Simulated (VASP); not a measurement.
The system is AlGaN2.

```
Al Ga N
1.0
     2.91744    0.00000    0.00000
     0.00000    4.88281    0.00000
     0.00000    0.00000    6.46755
Al Ga N
2 2 4
Direct
  0.50000 0.50000 0.87350
  0.00000 0.00000 0.12650
  0.50000 0.50000 0.36700
  0.00000 0.00000 0.63300
  0.50000 0.00000 0.32800
  0.00000 0.50000 0.67200
  0.50000 0.00000 0.91800
  0.00000 0.50000 0.08200
```

The cell was built by a generator and needn't be a form met in nature.

- Program: VASP 6.6.1
- Task: relaxation of cell and atoms
- Functional: PBE
- Potentials or basis: VASP PAW PBE potentials, release 64 (Al, Ga_d, N)
- Cutoff: 520 eV
- k mesh: 5 × 3 × 2
- Occupations: gaussian, width 0.15 eV
- Spin: no spin polarisation

At the start: pressure -19.3 GPa; volume 11.52 Å³/atom.

Problem. How do energy, volume and symmetry change on relaxing?

Solution. Over 11 steps the energy falls by 491.1 meV/atom and the volume is 9.09 Å³/atom (-21.1 %); space group Pmmn (No. 59, to 0.05 Å).

Step by step:
```csv
step,energy change (eV),largest force (eV/Å),pressure (GPa),volume (Å³)
1,0.0000,2.0463,-19.27,92.13
2,-3.0292,2.6122,0.79,74.62
3,-3.0881,2.4629,6.75,72.45
4,-3.4904,2.1112,12.16,69.61
5,-3.7230,1.3779,7.55,70.71
6,-3.8697,0.4889,-5.66,74.66
7,-3.9133,0.1598,-2.27,73.32
8,-3.9132,0.1713,-1.37,73.27
9,-3.9252,0.0973,0.12,72.58
10,-3.9256,0.1012,1.02,72.44
11,-3.9285,0.0457,-0.42,72.70
```

Final structure:
```yaml
crystal:
  lattice:
    - [2.95297, 0.00000, 0.00000]
    - [0.00000, 4.15284, 0.00000]
    - [0.00000, 0.00000, 5.92815]
  atoms:
    - { symbol: Al, position: [0.50000, 0.50000, 0.87791] }
    - { symbol: Al, position: [0.00000, 0.00000, 0.12209] }
    - { symbol: Ga, position: [0.50000, 0.50000, 0.37186] }
    - { symbol: Ga, position: [0.00000, 0.00000, 0.62814] }
    - { symbol: N, position: [0.50000, 0.00000, 0.36556] }
    - { symbol: N, position: [0.00000, 0.50000, 0.63444] }
    - { symbol: N, position: [0.50000, 0.00000, 0.88430] }
    - { symbol: N, position: [0.00000, 0.50000, 0.11570] }
```

Caveat: the k mesh is coarse (spacing up to 0.49 Å⁻¹), so the values aren't converged; the volume moved by over 15 % at a fixed basis, so the end points are rough.

Cost: the PBE cell relaxation behind this (8 atoms in its input) took 22 s of wall time on 4 MPI ranks of Intel Xeon 6975P-C (Granite Rapids). Command: `mpirun -np 4 vasp_std > vasp.out`. The host was shared, so the time is rough.
